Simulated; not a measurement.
**Zn2SbO3 polymorphs, one row open**

Method: DFT PBE, scalar-relativistic, plane waves, PAW. All cells share a 420 eV cutoff and Γ-centred k meshes spaced at most about 0.3 Å⁻¹ (about 0.25 or finer for metals, 2π included). No spin polarisation.

These are static total energies at zero pressure. Rows are sorted by volume; energies count from the lowest form computed. Coordination counts O atoms around Sb and Zn (those within 1.25 times the shortest such distance or 1.15 times the sum of covalent radii, 1.27 where that leaves under three; a plus sign parts nearer from farther groups; the shortest distance is added where it exceeds 1.18 times the sum of covalent radii).

```csv
row,form,source,atoms,coordination,V (Å³/atom),gap on mesh (eV),ΔE (meV/atom)
1,P6/mmm,invented,6,"Zn 6, Sb 12 from 3.1 Å",12.5,0,?
2,R-3m,invented,6,"Zn 3 from 2.3 Å, Sb 6",13.6,0,7
3,P-4m2,invented,6,"Zn 5, Sb 4",14.4,0,0
4,Pmmm,invented,6,"Zn 1, Sb 2+4 from 2.5 Å",17.9,0,852
5,P6/mmm,invented,6,"Zn 3, Sb 6 from 3.1 Å",18.2,0,321
```

The cell of row 1:

```
Zn Sb O
1.0
     5.54162    0.00000    0.00000
    -2.77081    4.79918    0.00000
     0.00000    0.00000    2.81277
Zn Sb O
2 1 3
Direct
  0.66667 0.33333 0.50000
  0.33333 0.66667 0.50000
  0.00000 0.00000 0.50000
  0.00000 0.50000 0.00000
  0.50000 0.50000 0.00000
  0.50000 0.00000 0.00000
```

Task: Estimate the missing energy, and say where the row ranks.

Result: 187 meV/atom, which puts it above row 2 and below row 5. The shortest distance is 2.13 Å (Zn–O) in row 1 and 2.08 Å (Zn–O) in the lowest form (row 3). Row 1 holds Sb–Sb chains (shortest 2.81 Å); in the lowest form (row 3) the shortest Sb–Sb distance is 3.15 Å, near bonding range too.

An observed structure of this formula, if there is one, may be missing.

No dispersion correction is applied, so the spacing and binding between layers, chains or molecules are poorly described (P-4m2), and this can change margins and order among such cells. These runs have no spin–orbit coupling, which can matter for Sb. In P-4m2, R-3m, P6/mmm at 12.5 Å³/atom, P6/mmm at 18.2 Å³/atom, Pmmm an odd number of electrons in the primitive cell allows no gap without spin; a larger cell or a magnetic state could open one. Cells relaxed within their symmetry can be saddle points. Some candidate types were left out of the draw beforehand, so a known form may be missing.
